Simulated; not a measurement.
The calculation used DFT PBE, scalar-relativistic, plane waves, PAW. Settings: cutoff 420 eV, Γ-centred meshes spaced at most about 0.3 Å⁻¹, and about 0.25 Å⁻¹ or finer for metals (2π included), Gaussian smearing. No spin polarisation in the final relaxations.

All energies are static (0 K, no zero-point motion).

Compare these two cells of LaGe₂, each relaxed at this level.

A. Space group Fd-3m (No. 227), cubic, a = 8.174 Å. La is surrounded by 12 Ge at 3.39 Å and 4 La at 3.54 Å; Ge is surrounded by 6 Ge at 2.89 Å and 6 La at 3.39 Å.

B. Space group Pmmm (No. 47), orthorhombic, a = 4.289 Å, b = 4.309 Å, c = 8.369 Å. La is surrounded by 6 Ge at 3.13–3.18 Å, 4 Ge at 3.56 Å and 1 La at 3.69 Å; Ge on a site of symmetry mmm has 2 Ge at 2.58 Å and 8 La at 3.56 Å; around Ge on a second site of symmetry mmm lie 4 Ge at 2.68 Å and 4 La at 3.18 Å; Ge on a site of symmetry mm2 is surrounded by 3 Ge at 2.58–2.68 Å, 4 La at 3.13 Å and 1 Ge at 3.21 Å.

Question: Which is lower in energy, and by how much?

Answer: A is lower, by 9 meV/atom. A has the cubic Laves (C15) type, space group Fd-3m (No. 227), 22.8 Å³/atom and no gap on its mesh; B has space group Pmmm (No. 47), 25.8 Å³/atom and no gap. Counting Ge atoms around La (those within 1.25 times the shortest such distance or 1.15 times the sum of covalent radii; a plus sign parts nearer from farther groups), A has La 12 and B has La 6+4. B holds Ge–Ge nets (shortest 2.58 Å); in A the shortest Ge–Ge distance is 2.89 Å, near bonding range too. The denser one is the lower, and pressure would at first widen the difference. Both come from invented guesses. A third cell relaxed alike, in P6/mmm, lies 183 meV/atom below the lower of the two.

For metals, differences of a few meV/atom aren't resolved. Cells relaxed within their symmetry can be saddle points.

Timing: 3 of the runs behind this (PBE cell relaxation; inputs of 3 to 6 atoms) needed 25 s to 6.1 min of wall time each, on one thread of Intel Xeon Platinum 8259CL (Skylake/Cascade Lake). Launch command: `dft run input.yaml --threads 1 --pin off --max-ram 2560MiB --backend cpu --events-out ev --progress --plain --runs-dir out`. The hosts were shared, so the times are rough. The program was a development build.
